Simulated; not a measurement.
# SiB6: a short molecular-dynamics run

A trajectory of SiB6, a slab with 14 atoms that was not relaxed first: 20 steps of 0.5 fs under a Langevin thermostat at 900 K.

Method: DFT PBE, plane waves, PAW, scalar-relativistic, no spin polarisation.

### Step 1. The starting structure

The cell holds 14 atoms (B12Si2): a = 4.124 Å, b = 4.113 Å, c = 19.352 Å, α = 90.00°, β = 90.00°, γ = 89.66°.

As a file:

```cif
data_structure
_symmetry_space_group_name_H-M 'P 1'
_symmetry_Int_Tables_number 1
_cell_length_a 4.1240
_cell_length_b 4.1134
_cell_length_c 19.3518
_cell_angle_alpha 90.000
_cell_angle_beta 90.000
_cell_angle_gamma 89.662
_cell_volume 328.27
loop_
_atom_site_label
_atom_site_type_symbol
_atom_site_fract_x
_atom_site_fract_y
_atom_site_fract_z
_atom_site_occupancy
B1 B 0.51683 0.25204 0.02970 1
B2 B 0.53781 0.20340 0.24895 1
B3 B 0.25415 0.41700 0.03596 1
B4 B 0.18220 0.47876 0.24439 1
B5 B 0.50158 0.81979 0.02213 1
B6 B 0.53860 0.82242 0.24786 1
B7 B 0.73405 0.50743 0.02357 1
B8 B 0.75903 0.49997 0.23206 1
B9 B 0.47947 0.47353 0.17463 1
B10 B 0.52817 0.49654 0.38976 1
B11 B 0.47751 0.46597 0.09130 1
B12 B 0.48866 0.53422 0.31841 1
Si1 Si 0.00472 0.05244 0.14358 1
Si2 Si 0.00114 0.04178 0.36397 1
```

### Step 2. The run

input.yaml

```yaml
crystal:
  lattice:
    - [4.123974, 0.0, 0.0]
    - [0.0243, -4.113332, 0.0]
    - [0.0, 0.0, 19.351816]
  atoms:
    - { symbol: B, position: [0.51683, 0.252036, 0.029702] }
    - { symbol: B, position: [0.537812, 0.2034, 0.248946] }
    - { symbol: B, position: [0.25415, 0.417003, 0.035965] }
    - { symbol: B, position: [0.182202, 0.478758, 0.24439] }
    - { symbol: B, position: [0.501579, 0.819786, 0.022132] }
    - { symbol: B, position: [0.538596, 0.822424, 0.247863] }
    - { symbol: B, position: [0.734046, 0.507425, 0.023567] }
    - { symbol: B, position: [0.759029, 0.499967, 0.232061] }
    - { symbol: B, position: [0.479473, 0.473529, 0.174628] }
    - { symbol: B, position: [0.528168, 0.49654, 0.389758] }
    - { symbol: B, position: [0.477508, 0.465969, 0.091295] }
    - { symbol: B, position: [0.488655, 0.534217, 0.31841] }
    - { symbol: Si, position: [0.004718, 0.052445, 0.143583] }
    - { symbol: Si, position: [0.001142, 0.041778, 0.363975] }
kpoints:
  mp_grid: { grid: [4, 4, 1] }
magnetization:
  spin_polarized: false
scf:
  occupations: { method: fermi_dirac, width: 0.1 }
hamiltonian:
  pseudopotentials: { kind: paw }
  xc: pbe
basis:
  ecutwfc: 420
md:
  timestep: 0.5
  n_steps: 20
  ensemble: nvt_langevin
  temperature: 900.0
  initial_velocities: maxwell_boltzmann
  seed: 232713
```

Run with:

```
$ dft run input.yaml --threads 2 --pin off --max-ram 2560MiB --backend cpu --events-out ev --progress --plain --runs-dir out
```

**Question.** What will these runs give? Wanted: temperature, first and last step; temperature, second half; potential energy, second half; mean square displacement, second half.

The runs gave:

```
                             quantity                             value
                               length                20 steps of 0.5 fs
     temperature, first and last step                    836 and 3082 K
             temperature, second half  mean 3819 K, from 3082 to 4300 K
        potential energy, second half      -402 meV/atom from the start
mean square displacement, second half              B 0.037, Si 0.001 Å²
```

Against a set 900 K the second half averages 3819 K, going from 3832 to 3082 K over that half; the potential energy of that half lies 402 meV/atom under the start, so the atoms have moved to lower-lying arrangements, and the energy set free heats the cell. The farthest move is 0.44 Å, against a mean nearest distance of 1.6 Å at the start: no atom has changed site so far. Averages from a run of 10 fs with 14 atoms are rough.

Timing: the run behind this (14 atoms in its input) needed 2.5 min on 2 threads of Arm Neoverse N1. The host was shared with other jobs. The program was a development build.
